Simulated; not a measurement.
# Cr started on a Hf site in monoclinic HfO2, 96 atoms, charge +2 (first site at 0.639, 0.521, 0.604 in fractions of the cell)

All numbers come from an electronic-structure code (PAW, plane waves, no spin–orbit coupling) at the single k point (¼, ¼, ¼) without its symmetry partners. The atoms were relaxed with PBEsol in a fixed cell; other functionals are single points on those atoms unless said otherwise. The valence top and gap of the host come from its small cell on a dense mesh, with the band extrema sought between the mesh points, lined up by the mean potential, PBEsol gap 3.97 eV, HSE06 gap 5.67 eV. The charge correction uses an assumed dielectric constant of 18.

Cell: a = 10.192 Å, b = 10.353 Å, c = 10.541 Å, α = 90.00°, β = 99.61°, γ = 90.00°.

Nearest atoms after relaxation, from the placed atom (for vacancies from the middle of the vacant sites): O at 1.67 Å, O at 1.71 Å, O at 1.75 Å, O at 1.89 Å, O at 1.97 Å, O at 2.32 Å, O at 2.87 Å, Hf at 3.14 Å.

Chemical potentials μ are those of reference phases of the elements at zero temperature by the same functional (the usual solids, diamond for C, grey Sn, and the molecules H2, N2, O2, F2, Cl2, Br2 and S8).

| functional | E(defect) − E(host) − Σ nμ + q·E_VBM (eV) | monopole (eV) | alignment (eV) | formation energy at E_F = VBM (eV) | moment (μB) | wall time, shared host |
| --- | --- | --- | --- | --- | --- | --- |
| PBEsol | 5.26 | 0.44 | -0.55 | 5.15 | 0 (no spin) | 15 s on NVIDIA GB200 (relaxation) |
| HSE06 | 5.30 | 0.44 | -0.51 | 5.23 | 0 (no spin) | 54 s on NVIDIA GB200 |

HSE06 one-electron levels near the gap (the ten most localised at most), from the host's valence top, not corrected for the charge's images:

| level (eV) | spin | filling | atoms sharing it | element of the atom with most weight |
| --- | --- | --- | --- | --- |
| -0.21 | both | 2.00 | 14.9 | O |
| -0.16 | both | 2.00 | 18.6 | O |
| 0.03 | both | 2.00 | 18.5 | O |
| 1.88 | both | 0.00 | 2.3 | Cr |
| 2.04 | both | 0.00 | 2.6 | Cr |
| 2.15 | both | 0.00 | 2.6 | Cr |
| 4.06 | both | 0.00 | 2.9 | Cr |
| 4.61 | both | 0.00 | 3.2 | Cr |

All elements are taken at their own reference at once; growth conditions shift these energies, within the limits that competing phases set.

The runs had no spin; a d shell or close levels can favour a state with a moment.

One k point and a cell of this size can leave errors of several tenths of an eV in such numbers.
